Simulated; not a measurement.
Computed with an electronic-structure code (plane waves, PAW, 420 eV cutoff): PBE, scalar-relativistic, no spin polarisation, Γ-centred 10×10×10 mesh, 0.05 eV Gaussian smearing; PAW files: the program's generated set soft_2.

A compound XS2 has these computed properties.

* Space group: Fm-3m (No. 225)
* Conventional cell: a = 6.782 Å, b = 6.782 Å, c = 6.782 Å, α = 90.00°, β = 90.00°, γ = 90.00°
* Volume: 26.00 Å³/atom
* Band gap: zero (metallic)
* Density of states at the Fermi level: 1.4 states/(eV·atom)
* Bader charges: X 1.11; S -0.56 e
* Formation energy from the elements (0 K, uncorrected): 0.29 eV/atom (unstable against the elements)
* Bulk modulus (Birch–Murnaghan): 43 GPa

Sites: X on 4a, S on 8c.

Task: Which element is X?
A. Hg
B. Bi
C. Pb
D. Tl

Result: C. X is Pb, so the compound is PbS2.

The structure was built from a prototype; whether the compound forms in it isn't claimed.

No spin–orbit coupling, a notable omission for heavy elements. A displaced or strained copy of the relaxed cell lay 0.6 meV/atom lower, so on this mesh the structure isn't a minimum; in a metal a finer mesh can change so small a difference.

Cost: 9 of the runs behind this (PBE single point; inputs of 3 atoms) took 1.2 to 10 s of wall time each (median 1.4 s), on 2 threads of Intel Xeon Platinum 8488C (Sapphire Rapids). The hosts were shared with other jobs. The program was a development build.
